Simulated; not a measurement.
Computed with an electronic-structure code, DFT PBE, scalar-relativistic, plane waves, PAW. Several structures of HfMoO4 from a search were relaxed, and the powder pattern of one of them was computed from 10° to 70° in 2θ (λ = 1.5406 Å).

Cu Kα1 powder pattern (kinematic, no thermal factors).
2θ (°) (relative intensity): 17.65 (7), 24.99 (7), 30.76 (100), 35.64 (20), 35.73 (10), 40.03 (5), 44.10 (3), 51.28 (18), 51.36 (35), 54.66 (2), 57.87 (2), 61.00 (29), 61.14 (14), 64.08 (8), 69.91 (2)

Question: Which structure gives it?
A.

```
Hf Mo O
1.0
     3.21300    0.00000    0.00000
    -1.60650    2.78254    0.00000
     0.00000    0.00000   10.87538
Hf Mo O
1 1 4
Cartesian
  0.0000 0.0000 0.0000
  0.0000 0.0000 5.4377
  0.0000 1.8550 9.8873
  1.6065 0.9275 0.9881
  0.0000 1.8550 4.5315
  1.6065 0.9275 6.3439
```

B.

```
Hf Mo O
1.0
     3.55998    0.00000    0.00000
     0.00000    3.55998    0.00000
     0.00000    0.00000    5.02116
Hf Mo O
1 1 4
Direct
  0.00000 0.00000 0.00000
  0.50000 0.50000 0.50000
  0.50000 0.00000 0.74552
  0.00000 0.50000 0.25448
  0.50000 0.00000 0.25448
  0.00000 0.50000 0.74552
```

C.

```
Hf Mo O
1.0
     3.37621   -3.38371    0.00000
     3.37621    3.38371    0.00000
     0.00000    0.00000    3.22345
Hf Mo O
1 1 4
Direct
  0.50000 0.50000 0.50000
  0.00000 0.00000 0.00000
  0.81262 0.18738 0.50000
  0.30155 0.30155 0.00000
  0.69845 0.69845 0.00000
  0.18738 0.81262 0.50000
```

Answer: B. Its strongest line, at 2θ = 30.76°, has d = λ/(2 sin θ) = 2.904 Å and is the (1 0 1) reflection of the conventional P4/mmm cell with a = 3.560 Å, c = 5.021 Å. The others have their strongest lines at 16.3° (P-3m1); 33.5° (Cmmm). In energy it lies 56 meV/atom above the lowest of those shown.

These are computed cells and needn't be stable.

Timing: 3 of the runs behind this (PBE cell relaxation; inputs of 6 atoms) took 2.7 to 5.2 min of wall time each, on one thread of Intel Xeon at 2.5 GHz (Skylake/Cascade Lake). Launch command: `dft run input.yaml --threads 1 --pin off --max-ram 2560MiB --backend cpu --events-out ev --progress --plain --runs-dir out`. The hosts were shared, and the program was a development build.
